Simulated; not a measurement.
# TaAl3: the cost of one run

All numbers below are computed with an electronic-structure code (DFT LDA+U, plane waves, PAW, scalar-relativistic, no spin polarisation).

### 1 The structure to begin with

The cell holds 8 atoms (Al6Ta2): a = 5.147 Å, b = 3.874 Å, c = 7.538 Å, α = 75.72°, β = 106.79°, γ = 112.27°.

Structure file:

```xyz
8
Lattice="-1.9435 1.9546 4.3461 3.8735 -0.0227 0.0041 1.8981 5.8494 -4.3600" Properties=species:S:1:pos:R:3 pbc="T T T"
Ta    2.0534    1.7566   -0.0705
Ta    1.6952    5.7777    0.0486
Al   -0.0224    0.1074    0.2369
Al    3.7755    3.8876   -0.0571
Al    2.0182    3.7038   -2.2749
Al   -0.0182    1.8516    2.3353
Al    3.9365    5.7885   -2.1180
Al    1.7778    3.9032    2.1300
```

### 2 Molecular dynamics

input.yaml reads:

```yaml
crystal:
  lattice:
    - [-1.943537, 1.95465, 4.346128]
    - [3.873536, -0.022708, 0.004125]
    - [1.898122, 5.849422, -4.360021]
  atoms:
    - { symbol: Ta, position: [0.214633, 0.5248, 0.230626] }
    - { symbol: Ta, position: [0.751489, 0.452872, 0.738376] }
    - { symbol: Al, position: [0.054663, 0.021543, 0.000185] }
    - { symbol: Al, position: [0.491645, 0.974338, 0.504106] }
    - { symbol: Al, position: [0.084306, 0.266344, 0.606046] }
    - { symbol: Al, position: [0.640845, 0.266158, 0.103431] }
    - { symbol: Al, position: [0.380248, 0.78291, 0.865553] }
    - { symbol: Al, position: [0.869967, 0.709594, 0.37933] }
kpoints:
  mp_grid: { grid: [3, 4, 2] }
magnetization:
  spin_polarized: false
scf:
  occupations: { method: cold, width: 0.01 }
  convergence: { dr2_threshold: 1.0e-06 }
hamiltonian:
  pseudopotentials: { kind: paw }
  xc: lda
  hubbard: { sites: [{ species: Ta, l: d, u_eff: 3.0 }], double_counting: amf }
basis:
  ecutwfc: 420
md:
  timestep: 1.0
  n_steps: 60
  ensemble: nvt_langevin
  temperature: 100.0
  initial_velocities: maxwell_boltzmann
  seed: 618381
```

The run is started by

```sh
$ dft run input.yaml --threads 2 --pin off --max-ram 2560MiB --backend cpu --events-out ev --progress --plain --runs-dir out
```

Q: Estimate wall time and peak memory on 2 threads of Arm Neoverse N1, shared host.

About 2.8 min, with a peak of 0.44 GiB.
